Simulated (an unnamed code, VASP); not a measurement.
## One calculation of TlCl, two programs

The input POSCAR:

```
TlCl
1.0
    3.8388256296     -0.0119003595      0.0000000000
   -0.0119003595      3.8388256296      0.0000000000
    0.0000000000      0.0000000000      3.8388256296
Tl Cl
1 1
Direct
    0.0000000000      0.0000000000      0.0000000000
    0.5000000000      0.5000000000      0.5000000000
```

File INCAR.step1:

```
  PREC = Accurate
  ENCUT = 520
  ISMEAR = 0
  SIGMA = 0.01
  LREAL = False
  LASPH = True
  NELM = 80
  NBANDS = 17
  GGA = PE
  ALGO = Normal
  EDIFF = 1E-4
  LWAVE = True
  LCHARG = False
```

INCAR.step2

```
  PREC = Accurate
  ENCUT = 520
  EDIFF = 1E-6
  ISMEAR = 0
  SIGMA = 0.01
  LREAL = False
  LASPH = True
  NELM = 80
  ALGO = Normal
  ISIF = 2
  LWAVE = False
  LCHARG = True
  METAGGA = R2SCAN
  LMIXTAU = True
  LELF = True
  LVHAR = True
  NBANDS = 17
  ISTART = 1
```

Contents of KPOINTS:

```
Automatic mesh
0
Gamma
  6 6 6
```

Input for the unnamed code:

```yaml
crystal:
  lattice:
    - [3.8388256296, -0.0119003595, 0.0]
    - [-0.0119003595, 3.8388256296, 0.0]
    - [0.0, 0.0, 3.8388256296]
  atoms:
    - { symbol: Tl, position: [0.0, 0.0, 0.0] }
    - { symbol: Cl, position: [0.5, 0.5, 0.5] }
kpoints:
  mp_grid: { grid: [6, 6, 6] }
  band_path:
    path: [[0.0, 0.0, 0.0], [0.0, 0.5, 0.0], [0.5, 0.5, 0.0], [0.5, 0.5, 0.5]]
    npoints: 1
hamiltonian:
  xc: r2scan
scf:
  occupations: { method: fixed }
  n_extra_bands: 4
output:
  forces: true
  stress: true
  eigenvalues: true
```

Change from the starting cell: shear_xy strain -0.6%.

Alike in both runs: task single point; functional r2SCAN; k mesh 6 × 6 × 6; no spin polarisation.

```csv
,VASP,unnamed code
version,VASP 6.6.1,unnamed code
potentials or method,"VASP PAW PBE potentials, release 64 (Tl_d, Cl)","plane waves, PAW"
plane-wave cutoff (eV),520,500
occupations,"gaussian, width 0.01 eV",fixed
valence electrons in the cell,20,20
```

The unnamed code gave:

| Quantity | Value |
| --- | --- |
| gap on the k mesh at the Fermi level (eV) | 2.51 |
| pressure (GPa) | 0.0 |
| largest component of the traceless stress (GPa) | 0.06 |

Q: Estimate VASP's values.

A: gap on the k mesh at the Fermi level (eV): 2.52; pressure (GPa): -0.1; largest component of the traceless stress (GPa): 0.06.

Caveats: the PAW data sets were made with another functional, which shifts forces and pressure a little (VASP); spin-orbit coupling is left out, which as a rule narrows the gap of such compounds by several tenths of an eV. A k mesh can miss the band edges.
